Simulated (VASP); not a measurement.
# CuI: relaxed cell and band gap, by functional

CuI, F-43m (no. 216), 2 atoms in the cell.

| Functional | Volume (Å³/atom) | Change from the starting volume (fraction) | Gap, path and mesh (eV) | Time (s) |
|---|---|---|---|---|
| TM (libxc) | 26.41 | -0.052 | 1.43 | 349 |
| MVS (libxc) | 25.96 | -0.068 | 2.58 | 470 |
| M11-L (libxc) | 29.20 | 0.048 | 2.23 | 1561 |
| mBEEF (libxc) | 27.67 | -0.007 | 1.76 | 353 |
| r2SCAN (libxc) | 27.30 | -0.020 | 1.67 | 336 |

Limits: Spin-orbit coupling is left out, and with elements this heavy it changes the gap.

## Input of the first row

INCAR.step1:
```
PREC     = Accurate       # precision mode
ENCUT    = 600            # plane-wave cutoff, eV
EDIFF    = 1E-5           # SCF threshold, eV
ISMEAR   = 0              # smearing method
SIGMA    = 0.02           # smearing width, eV
LREAL    = False          # projectors in reciprocal space
LASPH    = True           # aspherical terms in the spheres
GGA_COMPAT= False        
ALGO     = Normal         # electronic algorithm
NELM     = 150            # most SCF steps
ISIF     = 2              # what is computed and relaxed
LWAVE    = True           # write WAVECAR
LCHARG   = False          # write CHGCAR
GGA      = PE             # functional
KPAR     = 2             
```

INCAR.step2, as INCAR.step1 but for:
```
- EDIFF = 1E-5
- ISIF = 2
- LWAVE = True
- GGA = PE
+ EDIFF = 1E-7
+ ISIF = 3
+ LWAVE = False
+ METAGGA = LIBXC
+ LIBXC1 = MGGA_X_TM
+ LIBXC2 = MGGA_C_TM
+ LMIXTAU = True
+ IBRION = 2
+ EDIFFG = -0.005
+ NSW = 60
+ ISTART = 1
```

INCAR.step3, as INCAR.step2 but for:
```
- NSW = 60
- ISTART = 1
+ NSW = 40
```

INCAR.step4, as INCAR.step3 but for:
```
- ISIF = 3
- IBRION = 2
- EDIFFG = -0.005
- NSW = 40
+ ISIF = 2
+ NBANDS = 16
```

KPOINTS:
```
k-points
0
Gamma
  6 6 6
```

KPOINTS_OPT:
```
path GXWKGLUWLK,UX
8
line-mode
reciprocal
 0.0000000000  0.0000000000  0.0000000000  G
 0.5000000000  0.0000000000  0.5000000000  X

 0.5000000000  0.0000000000  0.5000000000  X
 0.5000000000  0.2500000000  0.7500000000  W

 0.5000000000  0.2500000000  0.7500000000  W
 0.3750000000  0.3750000000  0.7500000000  K

 0.3750000000  0.3750000000  0.7500000000  K
 0.0000000000  0.0000000000  0.0000000000  G

 0.0000000000  0.0000000000  0.0000000000  G
 0.5000000000  0.5000000000  0.5000000000  L

 0.5000000000  0.5000000000  0.5000000000  L
 0.6250000000  0.2500000000  0.6250000000  U

 0.6250000000  0.2500000000  0.6250000000  U
 0.5000000000  0.2500000000  0.7500000000  W

 0.5000000000  0.2500000000  0.7500000000  W
 0.5000000000  0.5000000000  0.5000000000  L

 0.5000000000  0.5000000000  0.5000000000  L
 0.3750000000  0.3750000000  0.7500000000  K

 0.6250000000  0.2500000000  0.6250000000  U
 0.5000000000  0.0000000000  0.5000000000  X
```

POSCAR.step1:
```
CuI
1.0
    0.0000000000      3.0315000000      3.0315000000
    3.0315000000      0.0000000000      3.0315000000
    3.0315000000      3.0315000000      0.0000000000
I Cu
1 1
Direct
    0.0000000000      0.0000000000      0.0000000000
    0.7500000000      0.7500000000      0.7500000000
```

Commands (each step's output is kept before the next begins):
```
cat potpaw_PBE.64/I/POTCAR potpaw_PBE.64/Cu/POTCAR > POTCAR
cp INCAR.step1 INCAR
cp POSCAR.step1 POSCAR
mpirun -np 2 vasp_std > vasp.out
cp INCAR.step2 INCAR
mpirun -np 2 vasp_std > vasp.out
cp CONTCAR POSCAR
rm WAVECAR CHG
cp INCAR.step3 INCAR
mpirun -np 2 vasp_std > vasp.out
cp CONTCAR POSCAR
rm WAVECAR CHG
cp INCAR.step4 INCAR
mpirun -np 2 vasp_std > vasp.out
```

Changes of the last row against the first:
```
(steps 2 and 3 and 4)
- LIBXC1 = MGGA_X_TM
- LIBXC2 = MGGA_C_TM
+ LIBXC1 = MGGA_X_R2SCAN
+ LIBXC2 = MGGA_C_R2SCAN
```

VASP 6.6.1 took 349 s on 2 cores (Intel Xeon Platinum 8259CL @ 2.50GHz (Skylake/Cascade Lake)), a shared host.
